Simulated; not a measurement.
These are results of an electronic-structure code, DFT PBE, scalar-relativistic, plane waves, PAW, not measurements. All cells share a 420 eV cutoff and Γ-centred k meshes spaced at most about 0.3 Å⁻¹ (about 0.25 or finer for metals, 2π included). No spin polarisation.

Temperature and zero-point effects are left out.

Problem. Which of these relaxed structures of Al3C2 is the lowest in energy?
1.

```
Al C
1.0
     3.07637    0.00000    0.00000
     0.00000    3.07637    0.00000
     0.00000    0.00000    5.70176
Al C
3 2
Direct
  0.00000 0.50000 0.35712
  0.50000 0.00000 0.64288
  0.50000 0.50000 0.00000
  0.50000 0.00000 0.27324
  0.00000 0.50000 0.72676
```

2.

```
Al C
1.0
     5.32976    0.00000    0.00000
    -2.66488    4.61571    0.00000
     0.00000    0.00000    2.87471
Al C
3 2
Direct
  0.50000 0.00000 0.50000
  0.00000 0.50000 0.50000
  0.50000 0.50000 0.50000
  0.33333 0.66667 0.00000
  0.66667 0.33333 0.00000
```

3.

```
Al C
1.0
     1.56903    0.90588    6.73935
    -1.56903    0.90588    6.73935
     0.00000   -1.81176    6.73935
Al C
3 2
Direct
  0.00000 0.00000 0.00000
  0.22830 0.22830 0.22830
  0.77170 0.77170 0.77170
  0.39540 0.39540 0.39540
  0.60460 0.60460 0.60460
```

4.

```
Al C
1.0
     2.60161   -2.34776    0.00000
     2.60161    2.34776    0.00000
    -1.24712    0.00000    5.04371
Al C
3 2
Direct
  0.78510 0.21490 0.50000
  0.52779 0.82206 0.87334
  0.17794 0.47221 0.12666
  0.69651 0.68732 0.26556
  0.31268 0.30349 0.73444
```

Solution. 3. The next of these, cell 4, lies 118 meV/atom higher. Forms: cell 3 anti-tetradymite type, R-3m; cell 4 C2; cell 1 P-4m2; cell 2 P6/mmm. Counting C atoms around Al (those within 1.25 times the shortest such distance or 1.15 times the sum of covalent radii; a slash parts the counts of unlike sites): cell 3 has Al 3/6; cell 4 has Al 3/4; cell 1 has Al 4/5; cell 2 has Al 4. Origin: cell 1, cell 2 and cell 3, invented; cell 4, invented, then shaken at random and relaxed again. Shaken at random and relaxed again, cell 3 came back. Even the lowest of the cells shown lies +0.16 eV/atom against the elements.

No dispersion correction is applied, so the spacing and binding between layers, chains or molecules are poorly described (R-3m), and this can change margins and order among such cells. In R-3m, C2, P-4m2, P6/mmm an odd number of electrons in the primitive cell allows no gap without spin; a larger cell or a magnetic state could open one. Cells without such a test can be saddle points. Some candidate types were left out of the draw beforehand, so a known form may be missing.
